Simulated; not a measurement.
The elements of this relaxed trial crystal are hidden behind letters.

```
lattice vectors (Å)
  -1.5937    1.5937    6.7438
   1.5937   -1.5937    6.7438
   1.5937    1.5937   -6.7438
fractional positions
X 0.6609 0.6609 0.0000
X 0.3391 0.3391 0.0000
Z 0.0000 0.0000 0.0000
Q 0.8359 0.8359 0.0000
Q 0.5000 0.5000 0.0000
Q 0.1641 0.1641 0.0000
```

The calculation used an electronic-structure code, DFT PBE, scalar-relativistic, plane waves, PAW. Cutoff 420 eV, Γ-centred 16×16×16 mesh (6-atom cell), Gaussian smearing of 0.10 eV, no spin polarisation.

```
Space group                                 : I4/mmm (No. 139)
Conventional cell                           : a = 3.187 Å, c = 13.488 Å
Volume per atom                             : 11.42 Å³
Density                                     : 6.60 g/cm³
Energy over the elements                    : −1.68 eV/atom
Gap on the 16×16×16 mesh of the 6-atom cell : 0 eV (a metal)
```

Energies are uncorrected and count from the elements' standard states at the same level.

Problem. X is a d-block element of period 5, Z is a d-block element of period 4 and Q is a p-block element of period 2. Which elements are they?

Solution. X = Zr, Z = Ti, Q = N, so the formula is Zr2TiN3. Density times volume gives a mean mass of 6.60 × 11.42/1.6605 = 45.4 u per atom, and this set has 45.4 u. Zr is surrounded by 6 N at 2.17–2.36 Å, 4 Ti at 3.13 Å and 8 Zr at 3.19–3.29 Å; Ti has 6 N at 2.21–2.25 Å and 8 Zr at 3.13 Å; around N on a site of symmetry 4mm lie 1 Ti at 2.21 Å and 5 Zr at 2.25–2.36 Å; 1 more site not described. Other sets within the hints have nearly the same mass, so mass alone doesn't settle it; this one was computed.

Symmetry constrained the relaxation, so the result can be a saddle point.

Wall times with 6 atoms in the input, where recorded: PBE single point, 31 s; PBE cell relaxation (2 runs), 2 to 2.8 min each. They ran on one thread of Intel Xeon at 2.6 GHz (Ice Lake). Launch command: `dft run input.yaml --threads 1 --pin off --max-ram 2560MiB --backend cpu --events-out ev --progress --plain --runs-dir out`. Each time covers all that its run computed. The hosts were shared, so the times are rough. The program was a development build.
